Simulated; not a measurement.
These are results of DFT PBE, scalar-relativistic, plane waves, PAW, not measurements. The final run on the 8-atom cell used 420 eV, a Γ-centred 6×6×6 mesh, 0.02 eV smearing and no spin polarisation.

Formation energies are uncorrected and refer to the elements' standard structures at the same level (N₂ as a molecule).

Q: Give a relaxed trial structure of a cubic wide-gap insulator with formula ScAl₃N₄, with a gap near 3.3 eV, a formation energy near −1.33 eV/atom and about 12 Å³ per atom, in a cell of 8 atoms.

A: ScAl₃N₄, space group P-43m (No. 215). Sc has 4 N at 2.06 Å; around Al lie 4 N at 1.93 Å; around N lie 3 Al at 1.93 Å and 1 Sc at 2.06 Å.

```cif
data_structure
_symmetry_space_group_name_H-M 'P-43m'
_symmetry_Int_Tables_number 215
_cell_length_a 4.5289
_cell_length_b 4.5289
_cell_length_c 4.5289
_cell_angle_alpha 90.000
_cell_angle_beta 90.000
_cell_angle_gamma 90.000
_cell_volume 92.89
loop_
_atom_site_label
_atom_site_type_symbol
_atom_site_symmetry_multiplicity
_atom_site_Wyckoff_symbol
_atom_site_fract_x
_atom_site_fract_y
_atom_site_fract_z
_atom_site_occupancy
Sc1 Sc 1 b 0.50000 0.50000 0.50000 1
Al1 Al 3 d 0.50000 0.00000 0.00000 1
N1 N 4 e 0.76272 0.23728 0.76272 1
```

* Volume per atom: 11.61 Å³
* Density: 3.25 g/cm³
* Energy over the elements: −1.328 eV/atom
* Gap on the 6×6×6 mesh of the 8-atom cell: 3.26 eV

The structure comes from a generated guess, relaxed at this level; another structure or a mixture of phases may lie lower. Other answers may fit too; this one was computed.

Kohn–Sham gaps at this level usually fall short of measured ones. Symmetry constrained the relaxation, so the result can be a saddle point. Another cell of ScAl3N4 relaxed alike, in P-4m2, lies 19 meV/atom lower, so this cell isn't the stable form at this level.

Wall-clock times with 8 atoms in the input, where recorded: PBE single point, 1.5 s; PBE cell relaxation (3 runs), 5.9 to 17 s each. They ran on one thread of Intel Xeon 6975P-C (Granite Rapids). Launch command: `dft run input.yaml --threads 1 --pin off --max-ram 2560MiB --backend cpu --events-out ev --progress --plain --runs-dir out`. The times give a sense of scale, and aren't a controlled comparison. The hosts were shared, so the times are rough. The program was a development build.
